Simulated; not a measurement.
**ScPt3: what a change of element does**

Computed with an electronic-structure code (plane waves, PAW, 420 eV cutoff): PBE, scalar-relativistic, spin polarisation where moments were expected, Gaussian smearing of 0.05 eV.

ScPt3 was relaxed to zero pressure in the AuCu3-type structure.

The structure is cubic, space group Pm-3m (No. 221). The conventional cell has a = 4.006 Å, b = 4.006 Å, c = 4.006 Å, α = 90.00°, β = 90.00°, γ = 90.00°. Sc (site symmetry m-3m) is surrounded by 12 Pt at 2.83 Å. Pt (site symmetry 4/mmm) is surrounded by 4 Sc at 2.83 Å and 8 Pt at 2.83 Å. Neighbours are those within 15 % of a site's shortest distance, so a longer bond may be listed from one end only.

Results for ScPt3: a (Å) 4.006, V (Å³/atom) 16.08, shortest unlike bond (Å) 2.83, gap (eV) metal, B0 (GPa) 195, E_f (eV/atom) -1.04.

Q: All Sc is replaced by Y and the cell relaxed again in the same space group. What comes out?

A: YPt3: a (Å) 4.124, V (Å³/atom) 17.53, shortest unlike bond (Å) 2.92, gap (eV) metal, B0 (GPa) 171, E_f (eV/atom) -0.99.

The volume changes by +9.0 %, or +2.9 % in mean length, and the shortest unlike bond by 0.09 Å. The bulk modulus goes from 195.5 to 170.9 GPa, as V^−1.6: with like bonding the larger cell is the softer. The formation energy moves by 0.05 eV/atom, so ScPt3 is the more strongly bound against its own elements.

Spin–orbit coupling is left out, which matters for the heaviest elements here. E_f is the formation energy from the elements run alike, at 0 K, without zero-point energy; it is good to about 0.01 eV/atom as a calculation.

All runs used the PAW datasets of the set soft_2.

Cost: 16 of the runs behind this (PBE single point; inputs of 4 atoms) took 2.1 to 26 s of wall time each (median 2.5 s), on 2 threads of Arm Neoverse V1 or Intel Xeon at 2.7 GHz. Launch command: `dft run input.yaml --threads 2 --pin off --max-ram 2662MiB --backend cpu --events-out ev --progress --plain --runs-dir out`. The hosts were shared, so the times are rough. The program was a development build.
